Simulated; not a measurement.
# LuInBr6 in 8 trial structures

LuInBr6 was placed in 8 structures, borrowed from other compounds or built from prototypes, and relaxed with PBEsol and then r2SCAN+rVV10 in a plane-wave code, symmetry kept. Energies are static, from a final single point; gaps are the least over its mesh and special points. All cells are spin-unpolarised, without nuclear motion, and some may be hypothetical.

| start | ends in | volume (Å³/atom) | energy, r2SCAN+rVV10 (meV/atom) | gap, r2SCAN+rVV10 (eV) | shaken (PBEsol) |
| --- | --- | --- | --- | --- | --- |
| LiVF6 type (No. 225) | Fm-3m | 38.87 | 178 | 1.39 | falls 132 meV |
| BaTiF6 type (No. 166) | R-3m | 28.36 | 539 | 0.43 | falls 395 meV |
| TaNbAl6 type (No. 123) | P4/mmm | 26.56 | 709 | metal | falls 625 meV |
| KCrF6 type (No. 148) | R-3 | 33.87 | 9 | 3.05 | returns (8 atoms) |
| LaAlH6 type (No. 166) | R-3m | 28.36 | 539 | 0.43 | falls 444 meV |
| MgZrF6 type (No. 225) | Fm-3m | 38.87 | 178 | 1.39 | falls 132 meV |
| MoWO6 type (No. 8) | Amm2 | 39.39 | 167 | 1.50 | returns (8 atoms) |
| MgTiF6 type (No. 148) | R-3 | 29.62 | 0 | 2.53 | returns (8 atoms) |

Energies count from the lowest cell; the last column tells what a randomly displaced small cell does when relaxed without symmetry, which tests only the distortions that fit it.

Of the symmetric cells the lowest is the one started from MgTiF6 type (No. 148), which ends in R-3 (No. 148), 9 meV an atom below the next (KCrF6 type (No. 148)). PBEsol's relaxations put the cell from KCrF6 type (No. 148) lowest instead. Other structures, not tried here, could lie lower.

The start from MgZrF6 type (No. 225) relaxes into the same structure as LiVF6 type (No. 225). The start from LaAlH6 type (No. 166) relaxes into the same structure as BaTiF6 type (No. 166). The cells shaken are PBEsol's, whose volumes can differ from those tabled by ten per cent. The falls are PBEsol's, in meV an atom on the shaken cell's own mesh; a cell that falls isn't a minimum, and its place in the table may change once it distorts.

The cells in order of energy (the first three):
- MgTiF6 type (No. 148): R-3, 29.62 Å³ an atom. Lu has 6 Br at 2.74 Å; In has 6 Br at 2.69 Å; Br has 1 In at 2.69 Å and 1 Lu at 2.74 Å.
- KCrF6 type (No. 148): R-3, 33.87 Å³ an atom. Lu is surrounded by 6 Br at 2.75 Å; In is surrounded by 6 Br at 2.70 Å; Br is surrounded by 1 In at 2.70 Å and 1 Lu at 2.75 Å.
- MoWO6 type (No. 8): Amm2, 39.39 Å³ an atom. Around Lu lie 6 Br at 2.71–2.80 Å; around In lie 4 Br at 2.46–2.67 Å; around Br lie 1 In at 2.46 Å; around Br lie 2 Lu at 2.71–2.80 Å; around Br lie 1 In at 2.67 Å and 1 Lu at 2.72 Å.

The lowest symmetric cell:
```yaml
crystal:
  lattice:
    - [3.33684, 1.92652, 6.14263]
    - [-3.33684, 1.92652, 6.14263]
    - [0.00000, -3.85305, 6.14263]
  atoms:
    - { symbol: Lu, position: [0.50000, 0.50000, 0.50000] }
    - { symbol: In, position: [0.00000, 0.00000, 0.00000] }
    - { symbol: Br, position: [0.58099, 0.92468, 0.24591] }
    - { symbol: Br, position: [0.92468, 0.24591, 0.58099] }
    - { symbol: Br, position: [0.75409, 0.41901, 0.07532] }
    - { symbol: Br, position: [0.07532, 0.75409, 0.41901] }
    - { symbol: Br, position: [0.41901, 0.07532, 0.75409] }
    - { symbol: Br, position: [0.24591, 0.58099, 0.92468] }
```

No spin-orbit coupling is included; it can move band edges with weight on the heavy atoms by tenths of an eV.

For some runs the program warns that the potential is rough where the density is thin, which bears on the empty states there.

Wall times with 8 atoms in the input: r2SCAN+rVV10 single point (8 runs), 18 to 66 s each; r2SCAN+rVV10 relaxation (8 runs), 35 s to 2.4 min each; PBEsol relaxation (16 runs), 9.8 s to 9.7 min each. They ran on 4 threads of Arm Neoverse V1 or Arm Neoverse V2. Launch command: `dft run input.yaml --threads 4 --pin off --max-ram 4608MiB --backend cpu --events-out ev --progress --plain --runs-dir out`. Each time covers all that its run computed. The hosts were shared with other jobs. The program was a development build.
